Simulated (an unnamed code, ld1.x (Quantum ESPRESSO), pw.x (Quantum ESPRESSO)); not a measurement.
From atom to crystal: PAW potential for iron (Fe)

iron, PAW, made with ld1.x (Quantum ESPRESSO) 7.5 (LDA (PW92), scalar-relativistic). Core [Ne], reference 3s2 3p6 3d6 4s1.5 4p0 (charge +0.5). Waves: 3s (bound): rcut 1.10, rcutus 1.25 bohr; 4s (bound): rcut 1.10, rcutus 1.25 bohr; 3p (bound): rcut 1.60, rcutus 1.70 bohr; 4p (bound, empty): rcut 1.60, rcutus 1.70 bohr; 3d (bound): rcut 0.90, rcutus 1.15 bohr; 3d channel at 2.05 Ry: rcut 0.90, rcutus 1.15 bohr. Local part: all-electron potential smoothed inside 1.00 bohr (lloc = -1). Core correction: Bessel-smoothed model core inside 0.75 bohr. Augmentation charge: BESSEL, radius 0.90 bohr.

Crystal test: diamond Fe in pw.x 7.5, no spin, 10³ k-points, Fermi–Dirac smearing 0.01 Ry, cutoffs 170/900 Ry. The lattice is a test structure that the element need not adopt, and mesh and smearing are coarse. Spin polarisation and strong correlation are left out, which matters for this element.

pw.x input:

```
&control
  calculation='scf', prefix='x', pseudo_dir='./', outdir='./tmp', tstress=.true., disk_io='none'
/
&system
  ibrav=0, nat=2, ntyp=1, ecutwfc=170, ecutrho=900, nbnd=26,
  occupations='smearing', smearing='fd', degauss=0.01
/
&electrons
  conv_thr=1e-09, mixing_beta=0.4, electron_maxstep=70
/
ATOMIC_SPECIES
Fe 1.0 Fe.UPF
CELL_PARAMETERS angstrom
  0.00000000 2.37880645 2.37880645
  2.37880645 0.00000000 2.37880645
  2.37880645 2.37880645 0.00000000
ATOMIC_POSITIONS crystal
Fe 0.0000 0.0000 0.0000
Fe 0.2500 0.2500 0.2500
K_POINTS automatic
10 10 10 0 0 0
```

```bash
pw.x < Fe.scf.in > Fe.scf.out
```

How does the run end?

Failed (cdiaghg: S matrix not positive definite). The atomic test gives a lowest overlap eigenvalue of -1.95 in the p channel. The ghost test of this file was not conclusive. Its overlap operator is not positive definite. Atomic configuration tests: test run stopped at test 2 of 9 (negative rho). The log shows:

```
Message from routine setup:
     using ibrav=0 with symmetry is DISCOURAGED, use correct ibrav instead
     lattice parameter (alat)  =       6.3573  a.u.
     unit-cell volume          =     181.6787 (a.u.)^3
     number of electrons       =        32.00
     number of Kohn-Sham states=           26
     kinetic-energy cutoff     =     170.0000  Ry
     charge density cutoff     =     900.0000  Ry
     scf convergence threshold =      1.0E-09
     Exchange-correlation= SLA  PW   NOGX NOGC
     number of k points=    47  Fermi-Dirac smearing, width (Ry)=  0.0100
     iteration #  1     ecut=   170.00 Ry     beta= 0.40
     Error in routine cdiaghg (86):
     S matrix not positive definite
```
